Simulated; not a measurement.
**AuCu3-type ZrIr₃**

**The experiment.** The Crystallography Open Database holds a cell as deposited of cubic ZrIr3 (space group Pm-3m), temperature not stated (1980): a = 3.940 Å, 15.29 Å³/atom.

Level of theory: DFT, PBEsol, scalar-relativistic, no spin polarisation; plane waves to 420 eV with PAW datasets, Γ-centred 8×8×8 mesh, 0.05 eV Gaussian smearing. The datasets are the program's generated set soft_2.

```
Zr Ir
1.0
     3.93293    0.00000    0.00000
     0.00000    3.93293    0.00000
     0.00000    0.00000    3.93293
Zr Ir
1 3
Direct
  0.00000 0.00000 0.00000
  0.00000 0.50000 0.50000
  0.50000 0.50000 0.00000
  0.50000 0.00000 0.50000
```

The start was a prototype's sites filled with these elements; the Crystallography Open Database holds the compound in this structure.

The cell above was scaled in volume, its shape and atoms being fixed by the lattice's symmetry. Energies are counted from the cell above.

```tsv
V (Å³/atom)	ΔE (meV/atom)	P from the stress (GPa)
14.600	24.24	13.32
14.904	5.80	6.28
15.209	0.00	-0.01
15.513	5.47	-5.61
15.817	20.98	-10.62
```

Task: Do the energies and the pressures agree? Compare −ΔE/ΔV between neighbouring points (1 meV/Å³ = 0.1602 GPa) with the mean of their pressures.

Result: 
```tsv
interval (Å³/atom)	−ΔE/ΔV (GPa)	mean P (GPa)
14.60 to 14.90	9.7	9.8
14.90 to 15.21	3.1	3.1
15.21 to 15.51	-2.9	-2.8
15.51 to 15.82	-8.2	-8.1
```
They differ by 0.09 GPa at most.

Task: What do the two routes give for V0, B0 and B0′?

Result: A third-order Birch–Murnaghan fit of the energies: V0 = 15.21 Å³/atom, B0 = 296 GPa, B0′ = 4.7. A polynomial of P in ln V, with B = −dP/d ln V at P = 0: V0 = 15.21 Å³/atom, B0 = 297 GPa, B0′ = 4.7.

B0·V0 = 296.5 GPa × 15.21 Å³ = 28.14 eV/atom sets the scale: near the minimum ΔE ≈ ½ B0 V0 x², with x = V/V0 − 1, and a pressure of 3.0 GPa squeezes the volume by about 1 %. At the ends of the curve: x = −4.0 % predicts 22.4 meV/atom and the run gives 24.2; x = +4.0 % predicts 22.6 meV/atom and the run gives 21.0. The lopsidedness is anharmonic: atoms resist being pushed together more than being pulled apart.

**Comparison.** The computed cell (3.933 Å, 15.21 Å³/atom) differs from the database's by −0.5 % in volume, about −0.2 % in length. Agreement this close is partly luck: the calculation is for a static lattice, the crystal has zero-point motion and thermal expansion.

These numbers lack spin–orbit coupling. The run is a metal.

Timing: 5 of the runs behind this (PBEsol single point; inputs of 4 atoms) needed 2.1 to 12 s of wall time each (median 2.2 s), on 4 threads (processor not recorded). The program was a development build.
